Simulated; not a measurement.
All numbers below come from DFT PBE, scalar-relativistic, plane waves, PAW. Settings: cutoff 420 eV, Γ-centred meshes spaced at most about 0.3 Å⁻¹, and about 0.25 Å⁻¹ or finer for metals (2π included), Gaussian smearing. No spin polarisation in the final relaxations.

All energies are static (0 K, no zero-point motion). All come from trial cells, and lower structures may exist.

Question: Which of these relaxed structures of CaGe2N3 is the lowest in energy?
A.

```cif
data_structure
_symmetry_space_group_name_H-M 'P-3m1'
_symmetry_Int_Tables_number 164
_cell_length_a 3.1543
_cell_length_b 3.1543
_cell_length_c 7.9747
_cell_angle_alpha 90.000
_cell_angle_beta 90.000
_cell_angle_gamma 120.000
_cell_volume 68.72
loop_
_atom_site_label
_atom_site_type_symbol
_atom_site_symmetry_multiplicity
_atom_site_Wyckoff_symbol
_atom_site_fract_x
_atom_site_fract_y
_atom_site_fract_z
_atom_site_occupancy
Ca1 Ca 1 a 0.00000 0.00000 0.00000 1
Ge1 Ge 2 d 0.33333 0.66667 0.66240 1
N1 N 1 b 0.00000 0.00000 0.50000 1
N2 N 2 d 0.33333 0.66667 0.20348 1
```

B.

```cif
data_structure
_symmetry_space_group_name_H-M 'P6/mmm'
_symmetry_Int_Tables_number 191
_cell_length_a 5.4779
_cell_length_b 5.4779
_cell_length_c 2.7875
_cell_angle_alpha 90.000
_cell_angle_beta 90.000
_cell_angle_gamma 120.000
_cell_volume 72.44
loop_
_atom_site_label
_atom_site_type_symbol
_atom_site_symmetry_multiplicity
_atom_site_Wyckoff_symbol
_atom_site_fract_x
_atom_site_fract_y
_atom_site_fract_z
_atom_site_occupancy
Ca1 Ca 1 a 0.00000 0.00000 0.00000 1
Ge1 Ge 2 c 0.33333 0.66667 0.00000 1
N1 N 3 g 0.50000 0.00000 0.50000 1
```

C.

```cif
data_structure
_symmetry_space_group_name_H-M 'C2/m'
_symmetry_Int_Tables_number 12
_cell_length_a 5.9678
_cell_length_b 8.8084
_cell_length_c 3.5587
_cell_angle_alpha 90.000
_cell_angle_beta 91.545
_cell_angle_gamma 90.000
_cell_volume 187.00
loop_
_atom_site_label
_atom_site_type_symbol
_atom_site_symmetry_multiplicity
_atom_site_Wyckoff_symbol
_atom_site_fract_x
_atom_site_fract_y
_atom_site_fract_z
_atom_site_occupancy
Ca1 Ca 2 a 0.00000 0.00000 0.00000 1
Ge1 Ge 4 g 0.50000 0.13983 0.00000 1
N1 N 2 d 0.50000 0.00000 0.50000 1
N2 N 4 e 0.25000 0.25000 0.00000 1
```

D.

```cif
data_structure
_symmetry_space_group_name_H-M 'P-3m1'
_symmetry_Int_Tables_number 164
_cell_length_a 6.0018
_cell_length_b 6.0018
_cell_length_c 3.5251
_cell_angle_alpha 90.000
_cell_angle_beta 90.000
_cell_angle_gamma 120.000
_cell_volume 109.97
loop_
_atom_site_label
_atom_site_type_symbol
_atom_site_symmetry_multiplicity
_atom_site_Wyckoff_symbol
_atom_site_fract_x
_atom_site_fract_y
_atom_site_fract_z
_atom_site_occupancy
Ca1 Ca 1 b 0.00000 0.00000 0.50000 1
Ge1 Ge 2 d 0.33333 0.66667 0.92457 1
N1 N 3 e 0.00000 0.50000 0.00000 1
```

Answer: A. It has space group P-3m1 (No. 164); the next, C, with space group C2/m (No. 12), lies 0.30 eV/atom higher. Counting Ge or N atoms around Ca (for each partner element, those within 1.25 times its shortest distance or 1.15 times the sum of covalent radii, where it is the nearest in units of that sum or under 1.3), the lowest has Ca 12 and the next has Ca 10. The next holds Ge–Ge pairs (shortest 2.46 Å); in the lowest the shortest Ge–Ge distance is 3.15 Å.

In P-3m1 at 11.5 Å³/atom, C2/m, P-3m1 at 18.3 Å³/atom, P6/mmm an odd number of electrons in the primitive cell allows no gap without spin; a larger cell or a magnetic state could open one. Cells relaxed within their symmetry can be saddle points. Some structure types and database cells were kept out of the candidates from the start, so a known form may be missing.

Time and hardware: 4 of the runs behind this (PBE cell relaxation; inputs of 6 atoms) took 98 s to 12 min of wall time each, on one thread of Arm Neoverse V1. Launch command: `dft run input.yaml --threads 1 --pin off --max-ram 2560MiB --backend cpu --events-out ev --progress --plain --runs-dir out`. The hosts were shared, and the program was a development build.
